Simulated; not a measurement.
Below is a relaxed structure of TaTlO2. The cell was found from a structure generator's guess, not taken from experiment.

All numbers below come from an electronic-structure code, DFT PBE, scalar-relativistic, plane waves, PAW. Cutoff 420 eV, Γ-centred mesh, Gaussian smearing, no spin polarisation.

```xyz
4
Lattice="3.6693 0.0000 0.0000 -1.8347 3.1777 0.0000 0.0000 0.0000 6.2161" Properties=species:S:1:pos:R:3 pbc="T T T"
Ta    0.0000    0.0000    3.1080
Tl    0.0000    0.0000    0.0000
O     0.0000    2.1185    3.1080
O     1.8347    1.0592    3.1080
```

Formation energies are uncorrected and refer to the elements' standard structures at the same level (O₂ as a molecule).

(1) What space group does it have?

(2) What is its formation energy per atom?

(3) Is it a metal?

## Answers

(1) P6/mmm (No. 191). Conventional cell: a = 3.669 Å, c = 6.216 Å. Ta has 6 O at 2.12 Å and 2 Tl at 3.11 Å; Tl has 2 Ta at 3.11 Å; O has 3 Ta at 2.12 Å and 3 O at 2.12 Å.

(2) −1.16 eV/atom.

(3) Yes, bands cross the Fermi level on the 12×12×8 mesh.

The last run used a 12×12×8 mesh (in the run's order of axes) for its 4-atom cell and Gaussian smearing of 0.10 eV. These runs have no spin–orbit coupling, which can matter for Ta and Tl. A structure relaxed within its symmetry needn't be a true minimum. Another cell of TaTlO2 relaxed alike, in P-6m2, lies 0.58 eV/atom lower, so this cell isn't the stable form at this level.

Wall times with 4 atoms in the input, where recorded: PBE single point (3 runs), 2 to 8.7 s each; PBE cell relaxation (4 runs), 7.6 s to 2.7 min each. They ran on one thread of Arm Neoverse V2. Launch command: `dft run input.yaml --threads 1 --pin off --max-ram 2048MiB --backend cpu --events-out ev --progress --plain --runs-dir out`. The times give a sense of scale, and aren't a controlled comparison. The hosts were shared, and the program was a development build.
